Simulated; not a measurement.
Level of theory: DFT PBE, scalar-relativistic, plane waves, PAW. Settings: cutoff 420 eV, Γ-centred meshes spaced at most about 0.3 Å⁻¹, and about 0.25 Å⁻¹ or finer for metals (2π included), Gaussian smearing. No spin polarisation.

Temperature and zero-point effects are left out.

Two forms of Ga2PdS2 were relaxed alike.

A.

```
CELL_PARAMETERS angstrom
6.07313 -1.84548 0.00000
6.07313 1.84548 0.00000
-0.15362 0.00000 4.42295
ATOMIC_POSITIONS crystal
Ga 0.41005 0.41005 0.76373
Ga 0.58716 0.58716 0.49556
Pd 0.88325 0.88325 0.16583
S 0.78141 0.78141 0.65159
S 0.08228 0.08228 0.17036
```

B.

```
CELL_PARAMETERS angstrom
3.51004 0.00000 0.00000
-1.75502 3.03979 0.00000
0.00000 0.00000 9.88030
ATOMIC_POSITIONS crystal
Ga 0.33333 0.66667 0.82407
Ga 0.66667 0.33333 0.17593
Pd 0.00000 0.00000 0.00000
S 0.00000 0.00000 0.70054
S 0.00000 0.00000 0.29946
```

**Question.** Which form is favoured at zero pressure, and by what margin per atom?

**Answer.** B is lower, by 111 meV/atom. A has space group Cm (No. 8), 19.8 Å³/atom and no gap on its mesh; B has space group P-3m1 (No. 164), 21.1 Å³/atom and no gap. Counting S atoms around Ga and Pd (those within 1.25 times the shortest such distance or 1.15 times the sum of covalent radii, 1.27 where that leaves under three; the shortest distance is added where it exceeds 1.18 times the sum of covalent radii; a slash parts the counts of unlike sites), A has Ga 2/3, Pd 3 and B has Ga 3, Pd 2 from 3.0 Å. In A, around Ga on its first site lie 2 S at 2.46 Å, 1 Ga at 2.49 Å and 2 Pd at 2.59 Å; Pd is surrounded by 3 S at 2.42–2.55 Å and 2 Ga at 2.59 Å; S on its first site has 3 Ga at 2.44–2.46 Å and 2 Pd at 2.52–2.55 Å; 2 more sites not described. In B, around Ga lie 3 S at 2.37 Å and 3 Pd at 2.67 Å; around Pd lie 6 Ga at 2.67 Å, 2 S at 2.96 Å and 6 Pd at 3.51 Å; around S lie 3 Ga at 2.37 Å and 1 Pd at 2.96 Å. Both come from invented guesses.

Weakly bound directions are ill-defined at this level, which has no dispersion term (P-3m1), and this can change margins and order among such cells. Cells relaxed within their symmetry can be saddle points.
